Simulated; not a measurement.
YGa3N4 as one 8-atom ordering (Pm) on the wurtzite lattice at its r2SCAN geometry, run at 2 levels of theory. No spin polarisation. The prototype was imposed, so other structures may be more stable.

The HSE06 input:
```yaml
crystal:
  lattice:
    - [5.3039846976, 0.0, 0.0329086314]
    - [0.0, 3.3317686765, 0.0]
    - [0.0349927088, 0.0, 5.8513947263]
  atoms:
    - { symbol: Ga, position: [0.0010153905, 0.0, 0.6773005439] }
    - { symbol: Ga, position: [-0.0029432047, 0.5, 0.1559263998] }
    - { symbol: Ga, position: [0.5089713202, 0.5, 0.8343215956] }
    - { symbol: "Y", position: [0.5095645576, 0.0, 0.3356589389] }
    - { symbol: "N", position: [0.6356336211, 0.0, 0.6970380387] }
    - { symbol: "N", position: [0.6374686108, 0.5, 0.1338793107] }
    - { symbol: "N", position: [0.1334716989, 0.5, 0.8306936344] }
    - { symbol: "N", position: [0.0768180055, 0.0, 0.3351815379] }
kpoints:
  mp_grid: { grid: [4, 4, 4] }
  band_path:
    path:
      - [0.0, 0.0, 0.0]
      - [0.0, -0.5, 0.0]
      - [0.0, -0.5, -0.5]
      - [0.0, 0.0, -0.5]
      - [-0.5, 0.0, -0.5]
      - [-0.5, -0.5, -0.5]
      - [-0.5, -0.5, 0.0]
      - [-0.5, 0.0, 0.0]
    npoints: 1
hamiltonian:
  xc: hse06
scf:
  occupations: { method: fixed }
  n_extra_bands: 6
output:
  forces: true
  stress: true
  eigenvalues: true
```

Main results, then, where recorded, the levels near the gap in eV from the Fermi energy (columns number the bands from 0), one row a point of the path (Γ, Z, D, B, A, E, C₂, Y₂):
```
Crystal: 8 atoms, lattice volume = 103.400 Å³
Symmetry: 2 space group operations
Space group: Pm (ITA 6)
```
```
Basis set: ecut = 420 eV, 2023 PW (Γ)
k-points: 30 of 64 (time reversal used)
Exchange kernel: α = 0.2500, screened, ω = 0.2079 Å⁻¹, Wigner–Seitz truncation, v(0) = 1032.9756 eV·Å³, q-mesh 4×4×4
hybrid outer 1: dexx = +4.019e-2 eV, tail = 1.32e-4 eV
hybrid outer 2: dexx = +3.087e-6 eV, tail = 7.08e-8 eV, Δε = 2.98e-3 eV, ΔF = 1.21e-2 eV/Å
hybrid outer 3: dexx = +2.071e-9 eV, tail = 2.00e-9 eV, Δε = 1.21e-4 eV, ΔF = 1.47e-4 eV/Å
hybrid SCF converged: 3 outer / 15 inner (+4 warm-up)
Free energy (F): -16742.290026 eV
Fermi energy:    8.641861 eV
--- Forces (eV/Å), atoms counted from 1 ---
  atom   1  Ga    -0.00512      0.00000      0.00932
  atom   2  Ga    -0.01356      0.00000    -0.01636
  atom   3  Ga      0.01529      0.00000      0.02276
  atom   4  Y       0.07097      0.00000    -0.06854
  atom   5  N     -0.05968      0.00000    -0.11362
  atom   6  N     -0.10430      0.00000      0.17693
  atom   7  N     -0.00790      0.00000    -0.00429
  atom   8  N       0.10432      0.00000    -0.00622
--- Stress (GPa, compression-positive) ---
       -0.597385       0.000000       0.032891
        0.000000      -0.034575       0.000000
        0.032891       0.000000      -0.486974
  P = ⅓ Tr σ = -0.3730 GPa (-3.730 kbar)
```
```tsv
band_30	band_31	band_32	band_33	band_34	band_35	band_36	band_37
-1.040	-1.037	-0.472	-0.334	-0.212	2.524	4.490	5.599
-2.297	-1.671	-1.181	-0.793	-0.400	5.057	5.858	6.042
-2.025	-1.763	-0.951	-0.923	-0.226	4.502	5.554	5.715
-1.318	-0.925	-0.573	-0.298	-0.229	4.818	4.988	6.226
-1.513	-1.419	-1.125	-0.159	-0.112	4.811	5.692	5.874
-2.020	-1.959	-1.323	-1.193	0.000	4.944	5.233	5.266
-1.834	-1.681	-1.137	-1.018	-0.343	5.083	5.948	6.390
-1.195	-1.166	-1.078	-0.453	-0.376	4.256	4.575	5.525
```

The HSE06 gap is indirect, 2.52 eV (E to Γ), below the direct gap of 2.74 eV at Γ.

Q: Another run on the same cell gave
```
Basis set: ecut = 420 eV, 2023 PW (Γ)
k-points: 30 of 64 (time reversal used)
hybrid outer 1: dexx = +5.270e-2 eV, tail = 1.47e-4 eV
hybrid outer 2: dexx = +4.267e-6 eV, tail = 6.46e-8 eV, Δε = 2.54e-3 eV, ΔF = 8.45e-3 eV/Å
hybrid SCF converged: 2 outer / 13 inner (+4 warm-up)
Free energy (F): -16742.421978 eV
Fermi energy:    8.251263 eV
--- Forces (eV/Å), atoms counted from 1 ---
  atom   1  Ga    -0.00912      0.00000      0.01142
  atom   2  Ga    -0.02022      0.00000    -0.01885
  atom   3  Ga      0.01639      0.00000      0.02724
  atom   4  Y       0.07291      0.00000    -0.06934
  atom   5  N     -0.05512      0.00000    -0.10759
  atom   6  N     -0.09845      0.00000      0.16743
  atom   7  N     -0.00705      0.00000    -0.00414
  atom   8  N       0.10077      0.00000    -0.00623
--- Stress (GPa, compression-positive) ---
       -0.708235       0.000000       0.027548
        0.000000      -0.151560       0.000000
        0.027549       0.000000      -0.595833
  P = ⅓ Tr σ = -0.4852 GPa (-4.852 kbar)
```
```tsv
band_30	band_31	band_32	band_33	band_34	band_35	band_36	band_37
-1.042	-1.035	-0.447	-0.318	-0.190	3.221	5.233	6.354
-2.304	-1.680	-1.187	-0.789	-0.393	5.804	6.606	6.802
-2.025	-1.764	-0.945	-0.924	-0.226	5.245	6.303	6.463
-1.325	-0.919	-0.562	-0.289	-0.219	5.564	5.740	6.980
-1.511	-1.418	-1.124	-0.152	-0.108	5.553	6.443	6.628
-2.030	-1.958	-1.321	-1.193	0.000	5.683	5.971	6.005
-1.844	-1.676	-1.137	-1.013	-0.342	5.828	6.711	7.141
-1.192	-1.164	-1.076	-0.440	-0.367	4.991	5.316	6.275
```
Which level of theory gave it?

A: It is PBE0, judged by the exchange loop and the size of the gap (a near hybrid could fit too), on 4×4×4; the blocks that differ from the first input, but for the band path:
```yaml
hamiltonian:
  xc: pbe0
```
The PBE0 gap is indirect, 3.22 eV (E to Γ), below the direct gap of 3.41 eV at Γ. With the atoms held, the mean pressure is -0.5 GPa (compression positive). (The program warns that its thresholds are loose for a hybrid's stress.)

Totals of different functionals can't be compared.

Spin-orbit coupling is left out.

The meshes of the hybrids are coarse, so their gaps aren't converged to the digits shown.

Wall times with 8 atoms in the input: PBE band structure, 13 s; PBE relaxation, 44 s; r2SCAN relaxation, 72 s; PBE0 single point, 2.2 min; HSE06 single point, 2.4 min. They ran on 4 threads of Arm Neoverse V2. Launch command: `dft run input.yaml --threads 4 --pin off --max-ram 6451MiB --backend cpu --events-out ev --progress --plain --runs-dir out`. The times give a sense of scale, and aren't a controlled comparison. The hosts were shared with other jobs. The program was a development build.
